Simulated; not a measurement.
TiO$_{2}$: reading a single point

```yaml
crystal:
  lattice:
    - [4.63643, 4.63643, 0.00000]
    - [-4.63643, 4.63643, 0.00000]
    - [0.00000, 0.00000, 5.98100]
  atoms:
    - { symbol: Ti, position: [0.00000, 0.00000, 0.00000] }
    - { symbol: Ti, position: [0.00000, 0.00000, 0.50000] }
    - { symbol: Ti, position: [0.50000, 0.50000, 0.00000] }
    - { symbol: Ti, position: [0.50000, 0.50000, 0.50000] }
    - { symbol: Ti, position: [0.50000, 0.00000, 0.25000] }
    - { symbol: Ti, position: [0.50000, 0.00000, 0.75000] }
    - { symbol: Ti, position: [0.00000, 0.50000, 0.25000] }
    - { symbol: Ti, position: [0.00000, 0.50000, 0.75000] }
    - { symbol: O, position: [0.31494, 0.00000, 0.00000] }
    - { symbol: O, position: [0.30400, 0.00000, 0.50000] }
    - { symbol: O, position: [0.80400, 0.50000, 0.00000] }
    - { symbol: O, position: [0.80400, 0.50000, 0.50000] }
    - { symbol: O, position: [0.68506, 0.00000, 0.00000] }
    - { symbol: O, position: [0.69600, 0.00000, 0.50000] }
    - { symbol: O, position: [0.19600, 0.50000, 0.00000] }
    - { symbol: O, position: [0.19600, 0.50000, 0.50000] }
    - { symbol: O, position: [0.50000, 0.69600, 0.25000] }
    - { symbol: O, position: [0.50000, 0.69600, 0.75000] }
    - { symbol: O, position: [0.00000, 0.20313, 0.25910] }
    - { symbol: O, position: [0.00000, 0.20313, 0.74090] }
    - { symbol: O, position: [0.50000, 0.30400, 0.25000] }
    - { symbol: O, position: [0.50000, 0.30400, 0.75000] }
    - { symbol: O, position: [0.00000, 0.79687, 0.25910] }
    - { symbol: O, position: [0.00000, 0.79687, 0.74090] }
```

Single point with PBE, with U_eff = 5.39 eV on Ti d (all-electron-ortho-atomic projectors), collinear spin. Cutoff 420 eV, PAW datasets, 3×3×3 (shifted by 0, 0, 0.5 steps) k mesh, gaussian filling (width 0.0182 eV). The cell carries a charge of -1 e on a uniform background.

Magnetic state (reached from a saved solution, and it need not be the lowest): Ti1 up.

Q: How large are the moments?

A: Ti1 +0.89 μB of spin moment in Bader basins; net size 1.00 μB a cell.

Q: Which element gives electrons and which takes them?

A: Bader charges in e: Ti +2.10 to +2.42, O -1.25. In the mean Ti gives up most and O takes most.

Q: What is the character of the valence top and the conduction bottom?

A: Within 0.7 eV of the edges, the states project mainly on Ti d (67 %) and O p (30 %) below the gap and on Ti d (92 %) above it.

Q: What is the band gap?

A: The gap on the k mesh is 1.63 eV; the mesh may miss the band edges, so the true gap of this level can be smaller.

Q: Describe some of the short contacts.

A: Ti–O at 1.93 Å: least valence density 0.79 e/Å³ and ELF 0.24 there. These are pseudo-fields; inside the PAW spheres they differ from the all-electron ones.

Origin: a cell with a point defect, so it need not be a known compound. Caveats: an odd or shifted mesh can miss the band edges, so this level's true gap may be smaller; charged cell with a uniform background.

Timing: the run behind this (24 atoms in its input) took 59 s of wall time on 4 threads (processor not recorded). The program was a development build.
